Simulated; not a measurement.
The elements of this relaxed trial crystal are hidden behind letters.

```
lattice vectors (Å)
  -5.1502    5.1502    5.1502
   5.1502   -5.1502    5.1502
   5.1502    5.1502   -5.1502
fractional positions
X 0.0000 0.0000 0.0000
Z 0.5000 0.0000 0.5000
Z 0.5000 0.5000 0.0000
Z 0.0000 0.5000 0.5000
Q 0.5000 0.7500 0.2500
Q 0.5000 0.2500 0.7500
Q 0.2500 0.7500 0.5000
Q 0.7500 0.2500 0.5000
Q 0.2500 0.5000 0.7500
Q 0.7500 0.5000 0.2500
```

All numbers below come from an electronic-structure code, DFT PBE, scalar-relativistic, plane waves, PAW. Cutoff 420 eV, Γ-centred 6×6×6 mesh (10-atom cell), Gaussian smearing of 0.10 eV, no spin polarisation.

| Quantity | Value |
| --- | --- |
| Space group | Im-3m (No. 229) |
| Conventional cell | a = 10.300 Å |
| Volume per atom | 54.64 Å³ |
| Density | 1.79 g/cm³ |
| Formation energy | −0.85 eV/atom |
| Gap on the 6×6×6 mesh of the 10-atom cell | 0 eV (a metal) |

Energies are uncorrected and count from the elements' standard states at the same level.

Task: X is an s-block element of period 4, Z is a d-block element of period 5 and Q is a p-block element of period 3. Which elements are they?

Result: X = K, Z = Cd, Q = Cl, so the formula is KCd3Cl6. Density times volume gives a mean mass of 1.79 × 54.64/1.6605 = 58.9 u per atom, and this set has 58.9 u. K is surrounded by 6 Cd at 5.15 Å (long contacts); around Cd lie 4 Cl at 2.58 Å, 2 K at 5.15 Å and 4 Cd at 5.15 Å; Cl has 2 Cd at 2.58 Å, 4 Cl at 3.64 Å, 2 Cl at 5.15 Å, 4 Cd at 5.76 Å and 4 K at 5.76 Å. Other sets within the hints have nearly the same mass, so mass alone doesn't settle it; this one was computed.

An odd number of electrons in the primitive cell allows no gap without spin; a larger cell or a magnetic state could open one. Symmetry constrained the relaxation, so the result can be a saddle point.

Wall times with 10 atoms in the input, where recorded: PBE single point, 8.3 s; PBE cell relaxation (2 runs), 97 s to 1.9 min each. They ran on one thread of Arm Neoverse V2. Launch command: `dft run input.yaml --threads 1 --pin off --max-ram 2560MiB --backend cpu --events-out ev --progress --plain --runs-dir out`. Each time covers all that its run computed. The hosts were shared with other jobs. The program was a development build.
